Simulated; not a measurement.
# Gallium, alpha-Ga (Cmce) under r²SCAN: convergence with the plane-wave cutoff

Aim: find which plane-wave cutoff is enough for energy and pressure. The geometry was relaxed under r²SCAN beforehand and stays fixed; 9 values are run, from 150 to 800 eV. Wanted are the values from which on the energy stays within 10 and 1 meV/atom, and the pressure within 0.5 GPa, of the last run. Within the series other settings stay, but some runs also write fields, which adds to their time. Spin polarisation is left out.

Method: DFT r²SCAN, plane waves with PAW, scalar-relativistic.

## 1. The system as given

The structure is orthorhombic, space group Cmce (No. 64). Conventional cell: a = 4.464 Å, b = 7.586 Å, c = 4.535 Å, α = 90.00°, β = 90.00°, γ = 90.00°. Around Ga (site symmetry m) lie 7 Ga at 2.49 to 2.76 Å.

Structure file:

```
Ga
1.0
     2.23185   -3.79323    0.00000
     2.23185    3.79323    0.00000
     0.00000    0.00000    4.53464
Ga
4
Direct
  0.84423 0.15577 0.08558
  0.65577 0.34423 0.58558
  0.15577 0.84423 0.91442
  0.34423 0.65577 0.41442
```

## 2. A run at the usual settings, for scale

input.yaml reads:

```yaml
crystal:
  lattice:
    - [2.23185017, -3.7932285796, 0.0]
    - [2.23185017, 3.7932285796, 0.0]
    - [0.0, 0.0, 4.5346411306]
  atoms:
    - { symbol: Ga, position: [0.8442341977, 0.1557658023, 0.0855794111] }
    - { symbol: Ga, position: [0.6557658023, 0.3442341977, 0.5855794111] }
    - { symbol: Ga, position: [0.1557658023, 0.8442341977, 0.9144205889] }
    - { symbol: Ga, position: [0.3442341977, 0.6557658023, 0.4144205889] }
hamiltonian:
  xc: r2scan
  pseudopotentials:
    kind: paw
    paw:
      Ga: "pseudopotentials/Ga.paw"
basis:
  ecutwfc: 500
  fft_grid_basis: typed
kpoints:
  mp_grid: { grid: [11, 11, 9], shift: [0, 0, 0] }
magnetization:
  spin_polarized: false
scf:
  occupations: { method: fermi_dirac, width: 0.1 }
  lower_state_search: "off"
output:
  stress: true
  write_density: true
  write_potential: true
  elf: true
  volumetric_format: npy
```

Command:

```sh
dft run input.yaml --threads 2 --pin off --max-ram 5120MiB --backend cpu --events-out ev --progress --plain --runs-dir out
```

## 3. With a cutoff of 150 eV

The run at 150 eV.

Changes to input.yaml since step 2:

```diff
@@ -17,6 +17,6 @@
 basis:
-  ecutwfc: 500
+  ecutwfc: 150
   fft_grid_basis: typed
 kpoints:
-  mp_grid: { grid: [11, 11, 9], shift: [0, 0, 0] }
+  mp_grid: { grid: [8, 8, 7], shift: [0, 0, 0] }
 magnetization:
@@ -28,5 +28 @@
   stress: true
-  write_density: true
-  write_potential: true
-  elf: true
-  volumetric_format: npy
```

## 4. With a cutoff of 200 eV

The run at 200 eV.

Changes to input.yaml since step 3:

```diff
@@ -17,3 +17,3 @@
 basis:
-  ecutwfc: 150
+  ecutwfc: 200
   fft_grid_basis: typed
```

## 5. With a cutoff of 250 eV

The run at 250 eV.

Changes to input.yaml since step 4:

```diff
@@ -17,3 +17,3 @@
 basis:
-  ecutwfc: 200
+  ecutwfc: 250
   fft_grid_basis: typed
```

## 6. With a cutoff of 300 eV

The run at 300 eV.

Changes to input.yaml since step 5:

```diff
@@ -17,3 +17,3 @@
 basis:
-  ecutwfc: 250
+  ecutwfc: 300
   fft_grid_basis: typed
```

## 7. With a cutoff of 350 eV

The run at 350 eV.

Changes to input.yaml since step 6:

```diff
@@ -17,3 +17,3 @@
 basis:
-  ecutwfc: 300
+  ecutwfc: 350
   fft_grid_basis: typed
@@ -28 +28,5 @@
   stress: true
+  write_density: true
+  write_potential: true
+  elf: true
+  volumetric_format: npy
```

## 8. With a cutoff of 420 eV

The run at 420 eV.

Changes to input.yaml since step 7:

```diff
@@ -17,3 +17,3 @@
 basis:
-  ecutwfc: 350
+  ecutwfc: 420
   fft_grid_basis: typed
@@ -28,5 +28 @@
   stress: true
-  write_density: true
-  write_potential: true
-  elf: true
-  volumetric_format: npy
```

## 9. With a cutoff of 500 eV

The run at 500 eV.

Changes to input.yaml since step 8:

```diff
@@ -17,3 +17,3 @@
 basis:
-  ecutwfc: 420
+  ecutwfc: 500
   fft_grid_basis: typed
@@ -28 +28,5 @@
   stress: true
+  write_density: true
+  write_potential: true
+  elf: true
+  volumetric_format: npy
```

## 10. With a cutoff of 600 eV

The run at 600 eV.

Changes to input.yaml since step 9:

```diff
@@ -17,3 +17,3 @@
 basis:
-  ecutwfc: 500
+  ecutwfc: 600
   fft_grid_basis: typed
@@ -28,5 +28 @@
   stress: true
-  write_density: true
-  write_potential: true
-  elf: true
-  volumetric_format: npy
```

## 11. With a cutoff of 800 eV

The run at 800 eV.

Changes to input.yaml since step 10:

```diff
@@ -17,3 +17,3 @@
 basis:
-  ecutwfc: 600
+  ecutwfc: 800
   fft_grid_basis: typed
```

(Steps that only read results are left out.)

Before running it: what results should come out?

The runs gave:

| quantity | value |
| --- | --- |
| E(σ → 0) stays within 10 meV/atom of 800 eV | from 350 eV on |
| E(σ → 0) stays within 1 meV/atom | from 600 eV on |
| pressure stays within 0.5 GPa | from 300 eV on |
| pressure at 800 eV | -0.01 GPa |
| CPU time, dearest over cheapest | 8.7 |
| run at the usual settings (mesh 11×11×9 against the series' 8×8×7, 500 eV) | -0.3 meV/atom from 800 eV, 0.05 GPa |

The far end, 150 eV, lies +38337 meV/atom and -3.9 GPa from the yardstick. The energy falls at each step up in cutoff, as the variational principle asks. Total energies within 1 meV/atom need 600 eV; differences between like structures often settle sooner.
